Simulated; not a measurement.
Theory: DFT PBE, scalar-relativistic, plane waves, PAW. Settings: cutoff 420 eV, Γ-centred meshes spaced at most about 0.3 Å⁻¹, and about 0.25 Å⁻¹ or finer for metals (2π included), Gaussian smearing. Spin is collinear in cells that carry moments; the others ran without spin or lost their moments.

Each guess is relaxed in cell and atoms at zero pressure, on a coarse mesh first where it starts far from rest and then on a converged one. The steps can't lower the symmetry of the start, but it can rise. Energies are static (0 K, no zero-point motion).

Two unrelaxed guesses for Nb2Te2S:

A.

```yaml
crystal:
  lattice:
    - [2.76877, -4.11668, 0.00000]
    - [2.76877, 4.11668, 0.00000]
    - [0.00000, 0.00000, 5.59446]
  atoms:
    - { symbol: Nb, position: [0.77349, 0.77349, 0.00000] }
    - { symbol: Nb, position: [0.22651, 0.22651, 0.00000] }
    - { symbol: Te, position: [0.00000, 0.50000, 0.00000] }
    - { symbol: Te, position: [0.50000, 0.00000, 0.00000] }
    - { symbol: S, position: [0.00000, 0.00000, 0.50000] }
```

B.

```yaml
crystal:
  lattice:
    - [-2.35598, 2.35598, 5.51533]
    - [2.35598, -2.35598, 5.51533]
    - [2.35598, 2.35598, -5.51533]
  atoms:
    - { symbol: Nb, position: [0.75000, 0.25000, 0.50000] }
    - { symbol: Nb, position: [0.25000, 0.75000, 0.50000] }
    - { symbol: Te, position: [0.37500, 0.37500, 0.00000] }
    - { symbol: Te, position: [0.62500, 0.62500, 0.00000] }
    - { symbol: S, position: [0.00000, 0.00000, 0.00000] }
```

Question: Do they relax into the same structure? If not, which is lower?

Answer: No. A ends lower, by 270 meV/atom. A: Cmmm at 25.5 Å³/atom → Cmmm at 30.5 Å³/atom; B: I4/mmm at 24.5 Å³/atom → I4/mmm at 25.5 Å³/atom. Counting S or Te atoms around Nb (for each partner element, those within 1.25 times its shortest distance or 1.15 times the sum of covalent radii, where it is the nearest in units of that sum or under 1.3), the end of A and the end of B both have Nb 4. The end of B holds Te–Te pairs (shortest 2.98 Å); in the end of A the shortest Te–Te distance is 3.19 Å, near bonding range too. End of A. Conventional cell: a = 6.375 Å, b = 10.965 Å, c = 4.364 Å. Nb is surrounded by 1 Nb at 2.36 Å, 2 S at 2.48 Å and 2 Te at 2.77 Å; around Te lie 2 Nb at 2.77 Å and 2 Te at 3.19 Å; S is surrounded by 4 Nb at 2.48 Å. End of B. Conventional cell: a = 4.774 Å, c = 11.197 Å. Nb has 4 Te at 2.72 Å, 4 Nb at 3.38 Å and 4 S at 3.68 Å; Te is surrounded by 4 Nb at 2.72 Å, 1 Te at 2.98 Å, 4 S at 3.69 Å and 1 S at 4.11 Å; S has 8 Nb at 3.68 Å, 8 Te at 3.69 Å and 2 Te at 4.11 Å.

Ends held by symmetry can be saddle points. Neither end is the lowest form computed: that has space group P-3m1 (No. 164) and lies 0.70 eV/atom below the better end. Even the lowest of the cells shown lies +0.08 eV/atom against the elements. Spin–orbit coupling, which can matter for Te, is left out. The magnetic state reached may not be the lowest. Some types were kept out of the candidates beforehand, so the set may lack a known form.
